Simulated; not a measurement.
Crystal: TaP.

```xyz
2
Lattice="0.0000 2.7867 2.7867 2.7867 0.0000 2.7867 2.7867 2.7867 0.0000" Properties=species:S:1:pos:R:3 pbc="T T T"
Ta    0.0000    0.0000    0.0000
P     4.1801    4.1801    4.1801
```

The cell was built by a generator and needn't be a form met in nature.

- Program: an electronic-structure code
- Task: relaxation of cell and atoms
- Functional: PBE0
- Potentials or basis: built-in PAW
- Cutoff: 420 eV (not typed: the program's choice for these potentials)
- k mesh: 4 × 4 × 4
- Occupations: fermi-dirac, width 0.05 eV
- Spin: no spin polarisation

At the start: volume 21.64 Å³/atom.

Question: Where does the relaxation end?

Answer: It ends after 4 steps and the volume is 21.17 Å³/atom (-2.2 %); space group F-43m (No. 216, to 0.05 Å).

Step by step:
| step | energy change (eV) | largest force (eV/Å) | volume (Å³) |
| --- | --- | --- | --- |
| 1 | 0.0000 | 0.0000 | 43.28 |
| 2 | -0.0082 | 0.0000 | 42.02 |
| 3 | -0.0090 | 0.0000 | 42.33 |
| 4 | -0.0088 | 0.0000 | 42.33 |

Final structure:
```
Ta P
1.0
     0.00000    2.76616    2.76616
     2.76616    0.00000    2.76616
     2.76616    2.76616    0.00000
Ta P
1 1
Direct
  0.00000 0.00000 0.00000
  0.75000 0.75000 0.75000
```

Caveat: the k mesh is coarse (spacing up to 0.49 Å⁻¹), so the values aren't converged, least of all with exact exchange; the plane-wave basis is chosen anew once the cell has moved, so the energies of steps on either side of that aren't comparable; the PAW data sets come from PBE, with cores solved anew for the run's functional, which leaves a small shift of forces and pressure.

A run of the PBE0 cell relaxation behind this (2 atoms in its input) took 27 s on 2 threads of Arm Neoverse V1, with a peak memory of 0.62 GiB. The command was `dft run input.yaml --threads 2 --pin off --max-ram 5632MiB --backend cpu --events-out ev --progress --plain --runs-dir out`. The host was shared, and the program was a development build.
